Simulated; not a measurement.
# Tl₃Mo: from a trial structure to a relaxed crystal

Level of theory: DFT PBE, scalar-relativistic, plane waves, PAW. Cutoff 420 eV, Γ-centred k mesh, Gaussian smearing, no spin polarisation in the final step.

The start puts Tl₃Mo on the BiF3 (D0_3) structure type (Fm-3m, No. 225), with Mo in place of Bi, Tl in place of F, at a guessed volume.

```xyz
4
Lattice="0.0000 3.8767 3.8767 3.8767 0.0000 3.8767 3.8767 3.8767 0.0000" Properties=species:S:1:pos:R:3 pbc="T T T"
Tl    3.8767    3.8767    3.8767
Tl    1.9383    1.9383    1.9383
Tl    5.8150    5.8150    5.8150
Mo    0.0000    0.0000    0.0000
```

Cell and atoms relax at zero pressure; the relaxation can't lower the symmetry of the start. After a coarse first stage the cell is made exact in the group found at 0.06 Å.

Energies over the elements count from the elements' standard structures at the same level, with no empirical corrections.

Task: Describe the relaxed structure.

Result: It keeps Fm-3m (No. 225). The result has the BiF3 (D0_3) structure. Conventional cell: a = 7.306 Å. Around Tl on Wyckoff site b (1 atom of the primitive cell) lie 8 Tl at 3.16 Å and 6 Mo at 3.65 Å; around Tl on Wyckoff site c (2 atoms of the primitive cell) lie 4 Mo at 3.16 Å, 4 Tl at 3.16 Å and 6 Tl at 3.65 Å; Mo has 8 Tl at 3.16 Å and 6 Tl at 3.65 Å.

```cif
data_structure
_symmetry_space_group_name_H-M 'Fm-3m'
_symmetry_Int_Tables_number 225
_cell_length_a 7.3060
_cell_length_b 7.3060
_cell_length_c 7.3060
_cell_angle_alpha 90.000
_cell_angle_beta 90.000
_cell_angle_gamma 90.000
_cell_volume 389.97
loop_
_atom_site_label
_atom_site_type_symbol
_atom_site_symmetry_multiplicity
_atom_site_Wyckoff_symbol
_atom_site_fract_x
_atom_site_fract_y
_atom_site_fract_z
_atom_site_occupancy
Tl1 Tl 4 b 0.50000 0.00000 0.00000 1
Tl2 Tl 8 c 0.25000 0.75000 0.75000 1
Mo1 Mo 4 a 0.00000 0.00000 0.00000 1
```

Task: What are its volume, energy, density and gap?

Result: The volume per atom is 24.37 Å³, the density is 12.08 g/cm³ and the energy over the elements is 1.02 eV/atom. The gap on the 12×12×12 mesh is 0 eV (a metal).

The final run used a 12×12×12 mesh on its 4-atom cell and 0.10 eV smearing. The k mesh leaves about 4 meV/atom of noise in metals. Spin–orbit coupling is left out. A structure relaxed within its symmetry needn't be a true minimum.

Cost: 3 runs of about 0.81 core-minutes in all, on Intel Xeon Platinum 8488C (Sapphire Rapids) (shared hosts).